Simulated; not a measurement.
# Zone-centre phonons of ZrSi at -1.4 GPa: input and output

Method: DFT LDA, scalar-relativistic, plane waves, PAW.

Launched with:
```bash
dft run input.yaml --threads 1 --pin off --max-ram 1228MiB --backend cpu --events-out ev --progress --plain --runs-dir out
```

Input (bare energies are in eV):
```yaml
crystal:
  lattice:
    - [0.0, 3.0024, 3.0024]
    - [3.0024, 0.0, 3.0024]
    - [3.0024, 3.0024, 0.0]
  atoms:
    - { symbol: Zr, position: [0.0, 0.0, 0.0] }
    - { symbol: Si, position: [0.25, 0.25, 0.25] }
basis:
  ecutwfc: 420
kpoints:
  mp_grid: { grid: [12, 12, 12] }
hamiltonian:
  xc: lda
scf:
  occupations: { method: fermi_dirac, width: 0.15 }
output:
  eigenvalues: true
phonons:
  method: dfpt
  eigenvectors: true
```

The end of the output:
```
--- Phonons (Γ-DFPT): 2 representative perturbations + reference, on 163 of 1728 k-points (Σ response iterations 6) ---
  k mesh reduced under 8 symmetry operations, with k and −k counted as one. Each operation leaves every solved displacement unchanged or reverses it
  ASR residual: 1.023e-3 → 0.000e0 eV/Å²; symmetrization residual: 1.200e-6 eV/Å²
  ASR residual per site (eV/Å²): 1.02e-3 2.25e-5
  Γ frequencies (cm⁻¹): 0.00 0.00 0.00 309.35 309.35 309.35
  non-analytic LO–TO correction: not included (Born effective charges unavailable; polar crystals: no LO–TO splitting at Γ)
```

The cell is the ideal cubic zincblende prototype; whether it is the stable structure of this composition wasn't checked. In a metal, frequencies and elastic constants depend on the k mesh and the smearing, soft modes and shear constants most.

Time and hardware: the LDA phonon run behind this took 62 s on one thread (processor not recorded). The program was a development build.
